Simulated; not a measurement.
A strain series on ZrSe2 built on the CdI2 prototype with r2SCAN; the unstrained cell is the r2SCAN+rVV10 minimum. No spin polarisation and no zero-point or thermal motion.

Input of the unstrained run:
```yaml
crystal:
  lattice:
    - [3.7881123217, 0.0, 0.0]
    - [-1.8940561609, 3.280601503, 0.0]
    - [0.0, 0.0, 6.1800626954]
  atoms:
    - { symbol: Zr, position: [0.0, 0.0, 0.0] }
    - { symbol: Se, position: [0.3333333333, 0.6666666667, 0.2538098229] }
    - { symbol: Se, position: [0.6666666667, 0.3333333333, 0.7461901771] }
kpoints:
  mp_grid: { grid: [12, 12, 4] }
  band_path:
    path:
      - [0.0, 0.0, 0.0]
      - [0.5, 0.0, 0.0]
      - [0.3333333333, 0.3333333333, 0.0]
      - [0.0, 0.0, 0.5]
      - [0.5, 0.0, 0.5]
      - [0.3333333333, 0.3333333333, 0.5]
      - [-0.046875, 0.020833, 0.0]
      - [0.0, 0.5, 0.5]
    npoints: 1
hamiltonian:
  xc: r2scan
scf:
  occupations: { method: fixed }
  n_extra_bands: 4
output:
  forces: true
  stress: true
  eigenvalues: true
  write_density: true
  write_potential: true
  elf: true
  volumetric_format: npy
```

Its main results, and the levels near the gap at the points of the path (eV from the Fermi energy, bands numbered from 0, names kept under strain):
```
Crystal: 3 atoms, lattice volume = 76.801 Å³
Basis set: ecut = 500 eV, 1943 PW (Γ)
Symmetry: 12 space group operations
Space group: P-3m1 (ITA 164)
k-points: 69 of 576
Free energy (F): -15156.008409 eV
Fermi energy:    8.594113 eV
--- Forces (eV/Å), atoms counted from 1 ---
  atom   1  Zr      0.00000      0.00000      0.00000
  atom   2  Se      0.00000      0.00000    -0.03478
  atom   3  Se      0.00000      0.00000      0.03478
--- Stress (GPa, compression-positive) ---
        0.929809       0.000000       0.000000
        0.000000       0.929809       0.000000
        0.000000       0.000000       0.946760
  P = ⅓ Tr σ = 0.9355 GPa (9.355 kbar)
```
```tsv
point	band_19	band_20	band_21	band_22	band_23	band_24
Γ	-0.061	-0.061	0.000	1.348	1.348	1.855
M	-2.579	-2.246	-1.420	0.807	2.874	3.273
K	-2.387	-2.387	-1.814	2.078	2.915	2.915
A	-2.155	-0.245	-0.245	1.320	1.320	2.301
L	-2.624	-1.076	-1.019	0.610	2.866	3.250
H	-2.474	-2.101	-2.101	2.141	2.506	2.506
(-0.047,0.021,0)	-0.218	-0.133	0.001	1.394	1.414	1.878
(0,1/2,1/2)	-2.624	-1.076	-1.019	0.610	2.866	3.250
```

Another run changes these blocks:
```yaml
crystal:
  lattice:
    - [3.9017556914, 0.0, 0.0]
    - [-1.9508778457, 3.3790195481, 0.0]
    - [0.0, 0.0, 6.0873617549]
  atoms:
    - { symbol: Zr, position: [0.0, 0.0, 0.0] }
    - { symbol: Se, position: [0.3333333333, 0.6666666667, 0.249125808] }
    - { symbol: Se, position: [0.6666666667, 0.3333333333, 0.750874192] }
kpoints:
  mp_grid: { grid: [12, 12, 4] }
  band_path:
    path:
      - [0.0, 0.0, 0.0]
      - [0.5, 0.0, 0.0]
      - [0.3333333333, 0.3333333333, 0.0]
      - [0.0, 0.0, 0.5]
      - [0.5, 0.0, 0.5]
      - [0.3333333333, 0.3333333333, 0.5]
      - [0.0, 0.5, 0.5]
    npoints: 1
```

```
Crystal: 3 atoms, lattice volume = 80.256 Å³
Basis set: ecut = 500 eV, 1997 PW (Γ)
Symmetry: 12 space group operations
Space group: P-3m1 (ITA 164)
k-points: 69 of 576
Free energy (F): -15155.973556 eV
Fermi energy:    8.138899 eV
--- Forces (eV/Å), atoms counted from 1 ---
  atom   1  Zr      0.00000      0.00000      0.00000
  atom   2  Se      0.00000      0.00000    -0.03225
  atom   3  Se      0.00000      0.00000      0.03225
--- Stress (GPa, compression-positive) ---
       -2.841551       0.000000       0.000000
        0.000000      -2.841551       0.000000
        0.000000       0.000000       0.901094
  P = ⅓ Tr σ = -1.5940 GPa (-15.940 kbar)
```
```tsv
point	band_19	band_20	band_21	band_22	band_23	band_24
Γ	-0.360	-0.360	0.000	1.125	1.125	1.885
M	-2.673	-2.251	-1.707	0.806	2.443	2.696
K	-2.404	-2.404	-1.820	1.639	2.607	2.607
A	-2.041	-0.543	-0.543	1.093	1.093	2.137
L	-2.489	-1.375	-1.040	0.687	2.432	2.692
H	-2.477	-2.055	-2.055	1.738	2.334	2.334
(0,1/2,1/2)	-2.489	-1.375	-1.040	0.687	2.432	2.692
```

Question: Which strain is this, and what did it do?

Answer: Epitaxial +3.0 % in the xy plane, free normal strain -1.50 %, atoms relaxed again. r2SCAN: the gap goes from 0.608 to 0.687 eV (+0.079 eV); the edges go from (-0.047, 0.021, 0) → L to Γ → L.

Epitaxial +1.5 % in the xy plane, free normal strain -0.75 %. The input changes in these blocks:
```yaml
crystal:
  lattice:
    - [3.8449340065, 0.0, 0.0]
    - [-1.9224670033, 3.3298105255, 0.0]
    - [0.0, 0.0, 6.1337122251]
  atoms:
    - { symbol: Zr, position: [0.0, 0.0, 0.0] }
    - { symbol: Se, position: [0.3333333333, 0.6666666667, 0.2516003149] }
    - { symbol: Se, position: [0.6666666667, 0.3333333333, 0.7483996851] }
kpoints:
  mp_grid: { grid: [12, 12, 4] }
  band_path:
    path:
      - [0.0, 0.0, 0.0]
      - [0.5, 0.0, 0.0]
      - [0.3333333333, 0.3333333333, 0.0]
      - [0.0, 0.0, 0.5]
      - [0.5, 0.0, 0.5]
      - [0.3333333333, 0.3333333333, 0.5]
      - [0.0, 0.5, 0.5]
    npoints: 1
```

```
Crystal: 3 atoms, lattice volume = 78.529 Å³
Basis set: ecut = 500 eV, 1961 PW (Γ)
Symmetry: 12 space group operations
Space group: P-3m1 (ITA 164)
k-points: 69 of 576
Free energy (F): -15156.004655 eV
Fermi energy:    8.363913 eV
--- Forces (eV/Å), atoms counted from 1 ---
  atom   1  Zr      0.00000      0.00000      0.00000
  atom   2  Se      0.00000      0.00000    -0.03825
  atom   3  Se      0.00000      0.00000      0.03825
--- Stress (GPa, compression-positive) ---
       -1.078203       0.000000       0.000000
        0.000000      -1.078203       0.000000
        0.000000       0.000000       0.905362
  P = ⅓ Tr σ = -0.4170 GPa (-4.170 kbar)
```
```tsv
point	band_19	band_20	band_21	band_22	band_23	band_24
Γ	-0.220	-0.220	0.000	1.231	1.231	1.876
M	-2.663	-2.258	-1.569	0.805	2.649	2.977
K	-2.402	-2.402	-1.820	1.849	2.760	2.760
A	-2.100	-0.403	-0.403	1.200	1.200	2.218
L	-2.559	-1.230	-1.035	0.647	2.640	2.963
H	-2.479	-2.082	-2.082	1.929	2.421	2.421
(0,1/2,1/2)	-2.559	-1.230	-1.035	0.647	2.640	2.963
```

r2SCAN: the gap goes from 0.608 to 0.647 eV (+0.039 eV); the edges go from (-0.047, 0.021, 0) → L to Γ → L.

Another run changes these blocks:
```yaml
crystal:
  lattice:
    - [3.6365878289, 0.0, 0.0]
    - [-1.8182939144, 3.280601503, 0.0]
    - [0.0, 0.0, 6.1800626954]
  atoms:
    - { symbol: Zr, position: [0.0, 0.0, 0.0] }
    - { symbol: Se, position: [0.330174111, 0.660348222, 0.2588531503] }
    - { symbol: Se, position: [0.669825889, 0.339651778, 0.7411468497] }
kpoints:
  mp_grid: { grid: [12, 12, 4] }
  band_path:
    path:
      - [0.0, 0.0, 0.0]
      - [0.5, 0.0, 0.0]
      - [0.3333333333, 0.3333333333, 0.0]
      - [0.0, 0.0, 0.5]
      - [0.5, 0.0, 0.5]
      - [0.3333333333, 0.3333333333, 0.5]
      - [0.0, 0.5, 0.5]
    npoints: 1
scf:
  occupations: { method: fermi_dirac, width: 0.02 }
  n_extra_bands: 4
output:
  forces: true
  stress: true
  eigenvalues: true
```

```
Crystal: 3 atoms, lattice volume = 73.729 Å³
Basis set: ecut = 500 eV, 1871 PW (Γ)
Symmetry: 4 space group operations
Space group: C2/m (ITA 12)
k-points: 164 of 576
Free energy (F): -15155.938702 eV
Fermi energy:    9.469415 eV
--- Forces (eV/Å), atoms counted from 1 ---
  atom   1  Zr      0.00000      0.00000      0.00000
  atom   2  Se      0.00000      0.00160    -0.03231
  atom   3  Se      0.00000    -0.00160      0.03231
--- Stress (GPa, compression-positive) ---
        6.326115       0.000000       0.000000
        0.000000       2.045919      -0.144825
        0.000000      -0.144825       1.424937
  P = ⅓ Tr σ = 3.2657 GPa (32.657 kbar)
```
```tsv
point	band_19	band_20	band_21	band_22	band_23	band_24
Γ	-0.365	-0.322	-0.069	0.959	1.277	1.419
M	-2.931	-2.560	-1.741	0.415	2.755	3.402
K	-2.859	-2.635	-2.173	2.002	2.636	2.841
A	-2.666	-0.550	-0.290	0.937	1.251	2.013
L	-3.060	-1.350	-1.311	0.203	2.748	3.357
H	-2.901	-2.541	-2.451	2.043	2.154	2.279
(0,1/2,1/2)	-2.826	-1.387	-1.007	0.069	2.752	3.200
```

Question: Which strain is this, and what did it do?

Answer: Uniaxial -4.0 % along x, other directions held, atoms relaxed again. r2SCAN: the gap goes from 0.608 to 0.138 eV (-0.470 eV); the L points, equivalent before, split by 134 meV, and the conduction bottom lies at those like (0, 1/2, 1/2); the edges go from (-0.047, 0.021, 0) → L to Γ → L; so small a gap is at the limit of these settings.

Xy shear, engineering strain (angle) +5.0 %. The input changes in these blocks:
```yaml
crystal:
  lattice:
    - [3.7881123217, 0.094702808, 0.0]
    - [-1.8120411233, 3.233250099, 0.0]
    - [0.0, 0.0, 6.1800626954]
  atoms:
    - { symbol: Zr, position: [0.0, 0.0, 0.0] }
    - { symbol: Se, position: [0.3396512756, 0.6663734087, 0.2537975481] }
    - { symbol: Se, position: [0.6603487244, 0.3336265913, 0.7462024519] }
kpoints:
  mp_grid: { grid: [12, 12, 4] }
  band_path:
    path:
      - [0.0, 0.0, 0.0]
      - [0.5, 0.0, 0.0]
      - [0.3333333333, 0.3333333333, 0.0]
      - [0.0, 0.0, 0.5]
      - [0.5, 0.0, 0.5]
      - [0.3333333333, 0.3333333333, 0.5]
    npoints: 1
scf:
  occupations: { method: fermi_dirac, width: 0.02 }
  n_extra_bands: 4
output:
  forces: true
  stress: true
  eigenvalues: true
```

```
Crystal: 3 atoms, lattice volume = 76.753 Å³
Basis set: ecut = 500 eV, 1945 PW (Γ)
Symmetry: 2 space group operations
Space group: P-1 (ITA 2)
k-points: 292 of 576
Free energy (F): -15155.980102 eV
Fermi energy:    8.917172 eV
--- Forces (eV/Å), atoms counted from 1 ---
  atom   1  Zr      0.00000      0.00000      0.00000
  atom   2  Se    -0.00219    -0.00394    -0.03132
  atom   3  Se      0.00219      0.00394      0.03132
--- Stress (GPa, compression-positive) ---
        0.957041      -2.331907       0.147603
       -2.331907       1.136817      -0.040466
        0.147603      -0.040466       0.969304
  P = ⅓ Tr σ = 1.0211 GPa (10.211 kbar)
```
```tsv
point	band_19	band_20	band_21	band_22	band_23	band_24
Γ	-0.530	-0.310	-0.210	0.863	1.192	1.543
M	-2.710	-2.677	-1.491	0.495	2.473	2.926
K	-2.831	-2.559	-2.128	1.749	2.495	2.724
A	-2.471	-0.693	-0.409	0.836	1.174	1.983
L	-2.846	-1.386	-1.155	0.210	2.466	2.913
H	-2.795	-2.475	-2.344	1.811	2.138	2.267
```

r2SCAN: the gap goes from 0.608 to 0.420 eV (-0.188 eV); the edges go from (-0.047, 0.021, 0) → L to Γ → L.

The runs are scalar-relativistic, without spin-orbit coupling.

Run times: 5 timed runs behind this (r2SCAN single point; inputs of 3 atoms) took 4.6 to 16 s of wall time each (median 5.5 s), on 4 threads of Arm Neoverse V2. Launch command: `dft run input.yaml --threads 4 --pin off --max-ram 4608MiB --backend cpu --events-out ev --progress --plain --runs-dir out`. The hosts were shared, and the program was a development build.
